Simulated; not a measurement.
## Si started on an Al site next to an Al vacancy in wurtzite AlN, 95 atoms, charge −2

All numbers come from an electronic-structure code (PAW, plane waves, no spin–orbit coupling) at the single k point (¼, ¼, ¼) without its symmetry partners. The atoms were relaxed with PBEsol in a fixed cell; other functionals are single points on those atoms unless said otherwise. The valence top and gap of the host come from its small cell on a dense mesh, lined up by the mean potential, PBEsol gap 4.09 eV, r²SCAN gap 4.82 eV. The charge correction uses an assumed dielectric constant of 8.5.

Cell: a = 9.341 Å, b = 10.787 Å, c = 9.967 Å, α = 90.00°, β = 90.00°, γ = 90.00°.

Nearest atoms after relaxation, from the placed atom (for vacancies from the middle of the vacant sites): N at 1.69 Å, N at 1.79 Å, N at 1.80 Å, N at 1.81 Å, Al at 2.98 Å, Al at 3.06 Å, Al at 3.06 Å, Al at 3.07 Å.

Chemical potentials μ are those of reference phases of the elements at zero temperature by the same functional (the usual solids, diamond for C, grey Sn, and the molecules H2, N2, O2, F2, Cl2, Br2 and S8).

```csv
functional,E(defect) − E(host) − Σ nμ + q·E_VBM (eV),monopole (eV),alignment (eV),formation energy at E_F = VBM (eV),moment (μB),"wall time, shared host"
PBEsol,10.08,0.95,0.22,11.25,0.0,4.8 s on NVIDIA GB200 (relaxation)
```

**Question.** Estimate the formation energy and moment that r²SCAN gives on these atoms.

**Answer.** 12.27 eV at E_F = VBM (11.07 eV before the monopole term 0.95 eV and the alignment 0.25 eV), moment 0.0‡ μB.

r²SCAN one-electron levels near the gap (the ten most localised at most), from the host's valence top, not corrected for the charge's images:

| level (eV) | spin | filling | atoms sharing it | element of the atom with most weight |
| --- | --- | --- | --- | --- |
| -0.16 | up | 1.00 | 16.4 | N |
| -0.16 | down | 1.00 | 16.4 | N |
| 0.10 | up | 1.00 | 7.3 | N |
| 0.10 | down | 1.00 | 7.3 | N |
| 0.88 | up | 1.00 | 7.8 | N |
| 0.88 | down | 1.00 | 7.8 | N |
| 1.23 | up | 1.00 | 4.6 | N |
| 1.23 | down | 1.00 | 4.6 | N |
| 1.42 | up | 1.00 | 4.9 | N |
| 1.42 | down | 1.00 | 4.9 | N |

All elements are taken at their own reference at once; growth conditions shift these energies, within the limits that competing phases set.

One k point and a cell of this size can leave errors of several tenths of an eV in such numbers.

‡ the moment ended far from its start, and no run at another spin was made to compare.

The filled levels in the lower part of the r²SCAN gap, up to 1.42 eV above the valence top, are mainly nitrogen in character. They fit the 2p dangling bonds left by the missing Al, raised because the cation that stabilised them is gone. Electron counting explains their filling: an Al vacancy can accept three electrons, Si on an Al site supplies one, and the charge of −2 provides the rest.

The shortest Si–N distance, 1.69 Å, probably belongs to the nitrogen shared with the vacancy, which has lost an Al neighbour and can bind Si more strongly.

The formation energy of 12.27 eV applies to a Fermi level at the valence top, the least favourable position in the gap for this acceptor state. It falls by twice any rise in the Fermi level, so the large value does not rule out the complex as a compensating centre in n-type material. Whether Si and the vacancy attract each other remains open without the energies of the separate defects.
